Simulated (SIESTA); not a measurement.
MnCl2:

```
Mn Cl
1.0
     0.00000    3.16372    3.16372
     3.16372    0.00000    3.16372
     3.16372    3.16372    0.00000
Mn Cl
1 2
Cartesian
  0.0000 0.0000 0.0000
  1.5819 1.5819 1.5819
  4.7456 4.7456 4.7456
```

The cell comes from a database or a generator and needn't be the stable form of this composition.

Base run:

```yaml
Program: SIESTA 5.4.2
Functional: LDA
Potentials_or_basis: PseudoDojo 0.4 standard (LDA files)
Basis: DZP (energy shift 0.002 Ry)
Grid_cutoff: 800 Ry
Energy_shift: 0.002 Ry
k_mesh: 6 × 6 × 6
Occupations: fermi-dirac, width 0.05 eV
Spin: collinear spin, ferromagnetic start
Starting_moments: "[4.0, 0.0, 0.0] μB"
Hubbard_terms: Mn d U = 4 eV
```

Its results: band gap on the k mesh 3.06 eV, indirect (least direct gap 3.18 eV); pressure -2.3 GPa; net moment 5.00 μB per cell; site moments Mn +4.95; Cl +0.03 μB.

Question: The run is repeated on the same cell with these changes: hubbard terms from Mn d U = 4 eV to Mn d U = 6 eV; hubbard projector method from 2 to 1. What comes out?

Answer: Band gap on the k mesh 3.06 eV, indirect (least direct gap 3.65 eV); pressure -1.3 GPa; net moment 5.00 μB per cell; site moments Mn +5.00; Cl -0.00 μB.

Caveats: semicore shells carry a single zeta, which can move pressures by several GPa and volumes by a few percent; the basis of atomic orbitals isn't converged, which shifts pressures, moduli and gaps; a cell with one magnetic atom can't hold antiferromagnetic order, which such compounds often take.

A k mesh can miss the band edges.

Cost: of two timed runs behind this (inputs of 3 atoms), the shorter took 52 s of wall time and the longer 98 s, on one thread of Intel Xeon Platinum 8581C (Emerald Rapids). Among them: LDA+U single point, 98 s. Launch command of the longer: `siesta MnCl2.fdf > MnCl2.out 2>&1`. The hosts were shared, so the times are rough.
